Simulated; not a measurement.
An input:

```yaml
crystal:
  lattice:
    - [-2.6539256478, 2.3102687487, 1.1194976707]
    - [2.3102687487, -2.6539256478, 1.1194976707]
    - [1.9406051858, 1.9406051858, -1.7489059109]
  atoms:
    - { symbol: Co, position: [0.9890403338, 0.0109596662, 0.0] }
    - { symbol: Co, position: [0.7609596662, 0.2390403338, 0.5] }
hamiltonian:
  xc: lda
  pseudopotentials:
    kind: paw
    paw:
      Co: "pseudopotentials/Co.paw"
basis:
  ecutwfc: 420
  fft_grid_basis: typed
kpoints:
  mp_grid: { grid: [21, 21, 15], shift: [0, 0, 0] }
magnetization:
  spin_polarized: false
scf:
  occupations: { method: fermi_dirac, width: 0.1 }
  lower_state_search: "off"
output:
  stress: true
```

Terminal output

```
Warning: the record states the generating functional pbe (its physics header spells it `PBE`), which answers neither for hamiltonian.xc's functional nor for the lda family's — results may be inconsistent (PPs are generated against a specific XC)
Engine: dft, aarch64-unknown-linux-gnu
Pseudopotentials: kind: paw
Pseudopotential: Co, paw, valence charge 17, recommended cutoff 420 eV (normal) 
Functional definition: SPW92
  exchange = slater_x
  correlation = pw_c
Crystal: 2 atoms, lattice volume = 18.586 Å³
Basis set: ecut = 420 eV, 359 PW (Γ)
Bands: 21, of which v1, the nominal top of the filled ones, is band 17 counted from 1 (16 counted from 0)
Symmetry: 4 space group operations
Space group: C2/c (ITA 15), of the structure as read, at distance tolerance 2.6e-5 Å
k-points: 1738 of 6615
Non-local potential: Co, projectors of the file, l = 0: 3, l = 1: 2, l = 2: 3, l = 3: 1
PAW form: soft (Blöchl's): semilocal exchange-correlation on the pseudo side does not see the compensation charge
PAW frozen core: Co, regenerated for the run's functional, and the local potential with it (the file was generated under x = pbe(κ = 0.804, μ = 0.2195149727645171), c = pbe(β = 0.06672455060314922))
PAW one-centre angular grid: Co, 590 points (default); XC on 64 Gauss nodes
Initial density: superposition of atomic densities (neutral atoms: chi_scale 0, normalization atom), corrected by the library's trained network
Initial wavefunctions: pseudopotential atomic-orbital guess
Functional: x = slater, c = lda
SCF iter   1: F=—  HF=-10124.805243 eV  |F-HF|=—  |Δ(HF+E_count)|=         —  Δρ=3.26e-2  dr2=8.55e-2  ethr=1.77e-3  ⟨swp⟩=4.4  Hψ=134318  notcnv=0
SCF iter   2: F=—  HF=-10124.788227 eV  |F-HF|=—  |Δ(HF+E_count)|=   1.70e-2  Δρ=1.15e-2  dr2=1.09e-2  ethr=2.51e-4  ⟨swp⟩=2.8  Hψ=66419  notcnv=0
SCF iter   3: F=—  HF=-10124.785994 eV  |F-HF|=—  |Δ(HF+E_count)|=   2.23e-3  Δρ=1.37e-3  dr2=1.35e-4  ethr=3.20e-5  ⟨swp⟩=2.6  Hψ=60456  notcnv=0
SCF iter   4: F=—  HF=-10124.785957 eV  |F-HF|=—  |Δ(HF+E_count)|=   3.64e-5  Δρ=3.24e-4  dr2=2.70e-5  ethr=3.97e-7  ⟨swp⟩=2.0  Hψ=58345  notcnv=0
SCF iter   5: F=—  HF=-10124.785941 eV  |F-HF|=—  |Δ(HF+E_count)|=   1.61e-5  Δρ=1.47e-4  dr2=8.73e-7  ethr=7.95e-8  ⟨swp⟩=2.0  Hψ=51942  notcnv=0
SCF iter   6: F=-10124.785942 eV  HF=-10124.785942 eV  |F-HF|=7.73e-8  |Δ(HF+E_count)|=   1.09e-6  Δρ=3.85e-5  dr2=8.66e-8  ethr=2.94e-10  ⟨swp⟩=5.0  Hψ=161461  notcnv=0
SCF 1 converged in 6 iterations: F = -10124.785942 eV  dr2 = 8.66e-8
SCF converged after 6 iterations
Free energy (F): -10124.785942 eV
Harris-Foulkes:  -10124.785942 eV  (|F-HF|=7.73e-8)
Internal energy: -10124.666458 eV  (E = F + TS)
E sigma→0 (E₀):  -10124.726200 eV
Entropy (-TS):   -0.119485 eV (-59.742 meV/atom)
Fermi energy:    22.052498 eV
--- Per-component energies (eV) ---
  E_band       = -378.687896
  E_kinetic    = 922.723649
  E_local      = -5338.482140  (includes V_loc(G=0)·N_el)
  E_nonlocal   = 919.515060
  E_hartree    = 2258.557336
  E_xc         = -319.814206
  E_vxc        = -415.254639  (∫ρ·V_xc dr)
  E_paw        = -2907.523727  (= ΣΔE_a)
  E_vpaw       = -984.295138  (= ΣTr[D̂ρ^β])
  E_aug_tail   = 0.000051  (compensation charges beyond the density's cutoff)
  E_ewald      = -5660.478982
  E_core_change = 0.836501  (= ΣΔE_core)
  E_smearing   = -0.119485  (= −TS)
  E_closure    = 0.000000  (closes the sum)
  Σ components = -10124.785942   (vs F -10124.785942, Δ=0.00e0)
--- Stress (GPa, compression-positive) ---
       29.950960      -0.252029       0.540705
       -0.252029      29.950960       0.540705
        0.540705       0.540705      26.339690
  P = ⅓ Tr σ = 28.7472 GPa (287.472 kbar)
```

Timing: the run behind this (2 atoms in its input) took 21 s of wall time on 2 threads (processor not recorded). The program was a development build.
